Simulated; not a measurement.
The calculation used an electronic-structure code, DFT PBE, scalar-relativistic, plane waves, PAW. All cells share a 420 eV cutoff and Γ-centred k meshes spaced at most about 0.3 Å⁻¹ (about 0.25 or finer for metals, 2π included). No spin polarisation in the final relaxations.

Temperature and zero-point effects are left out. All come from trial cells, and lower structures may exist.

Problem. These unrelaxed guesses for Mg2ZnTe3 are each relaxed within their symmetry. Order them by the energy at which they end, lowest first.
A.

```xyz
12
Lattice="4.1664 0.0000 0.0000 -2.0832 3.6082 0.0000 0.0000 0.0000 20.2696" Properties=species:S:1:pos:R:3 pbc="T T T"
Mg    0.0000    2.4055    6.7565
Mg    0.0000    2.4055   13.5130
Mg    2.0832    1.2027    3.3783
Mg    2.0832    1.2027   16.8913
Zn    0.0000    2.4055    0.0000
Zn    2.0832    1.2027   10.1348
Te    0.0000    2.4055    2.6013
Te    0.0000    2.4055    9.3578
Te    0.0000    2.4055   16.1143
Te    2.0832    1.2027    5.9795
Te    2.0832    1.2027   12.7360
Te    2.0832    1.2027   19.4926
```

B.

```xyz
6
Lattice="-2.0784 2.0784 8.8177 2.0784 -2.0784 8.8177 2.0784 2.0784 -8.8177" Properties=species:S:1:pos:R:3 pbc="T T T"
Mg    0.0000    0.0000   11.7570
Mg    0.0000    0.0000    5.8785
Zn    0.0000    0.0000    0.0000
Te    0.0000    0.0000   14.6962
Te    0.0000    0.0000    8.8177
Te    0.0000    0.0000    2.9392
```

C.

```xyz
12
Lattice="4.1607 0.0000 0.0000 -2.0804 3.6033 0.0000 0.0000 0.0000 20.3246" Properties=species:S:1:pos:R:3 pbc="T T T"
Mg    0.0000    0.0000   16.9372
Mg    0.0000    0.0000    3.3874
Mg    0.0000    0.0000   13.5497
Mg    0.0000    0.0000    6.7749
Zn    0.0000    0.0000   10.1623
Zn    0.0000    0.0000    0.0000
Te    0.0000    2.4022   15.2435
Te    0.0000    2.4022    1.6937
Te    0.0000    2.4022    8.4686
Te    2.0804    1.2011   18.6309
Te    2.0804    1.2011    5.0812
Te    2.0804    1.2011   11.8560
```

Solution. A (ends in P6_3mc, 0 meV/atom), C (ends in P6_3/mmc, 136 meV/atom), B (ends in I4/mmm, 149 meV/atom).

The k mesh leaves some 4 meV/atom of noise in the energy of each metallic cell. These runs have no spin–orbit coupling, which can matter for Te. Cells relaxed within their symmetry can be saddle points. Some candidate types were left out of the draw beforehand, so a known form may be missing.

Timing: 3 of the runs behind this (PBE cell relaxation; inputs of 6 to 12 atoms) needed 3.7 to 7.7 min of wall time each, on one thread of Intel Xeon Platinum 8259CL (Skylake/Cascade Lake). Launch command: `dft run input.yaml --threads 1 --pin off --max-ram 2560MiB --backend cpu --events-out ev --progress --plain --runs-dir out`. The hosts were shared, so the times are rough. The program was a development build.
